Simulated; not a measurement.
LuN: all-electron results

```
CELL_PARAMETERS angstrom
0.00000 2.38079 2.38079
2.38079 0.00000 2.38079
2.38079 2.38079 0.00000
ATOMIC_POSITIONS crystal
Lu 0.00000 0.00000 0.00000
N 0.50000 0.50000 0.50000
```

Atoms are numbered in the order listed.

The cell was built from the rocksalt type and relaxed in the same program, and has space group Fm-3m; it needn't be a known or the stable phase.

No spin–orbit coupling, which matters for the heavy atoms here.

Levels of theory: DFT, PBE, all-electron LAPW, scalar-relativistic; DFT, PBE, PAW with the program's default frozen-core files, scalar-relativistic.

For LAPW: a Γ-centred 12×12×12 k mesh, Fermi–Dirac smearing of 0.05 eV, basis error target 0.5 meV/atom, no spin polarisation. PAW takes a cutoff of 420 eV at this cell. The runs share mesh, smearing and spin set-up. Values come from LAPW unless marked.

```json
{
  "Volume per atom": "91.1 bohr³",
  "Pressure at this cell": "0.06 GPa"
}
```

Give the computed value. Bader charges (from the PAW run).

Lu1 +1.86, N2 -1.86 e.

Give the computed value. Band gap.

None at this level of theory (metallic, semimetallic, or a small gap that the functional closes).

Predict this quantity. Density of states at the Fermi level (0.2 eV bin).

0.01 states/eV per cell.

Löwdin charges (with 0.04 e of the cell spilling out of the atomic basis, so their sizes and signs hang on that basis): what does the calculation give?

Lu1 0.71, N2 -0.67 e.

Cost: of two timed runs behind this (inputs of 2 atoms), the shorter needed 13 s of wall time and the longer 22 s, on one thread of Intel Xeon Platinum 8488C (Sapphire Rapids). Launch command: `dft run input.yaml --threads 1 --pin off --max-ram 2048MiB --backend cpu --events-out ev --progress --plain --runs-dir out`. The hosts were shared, and the program was a development build.
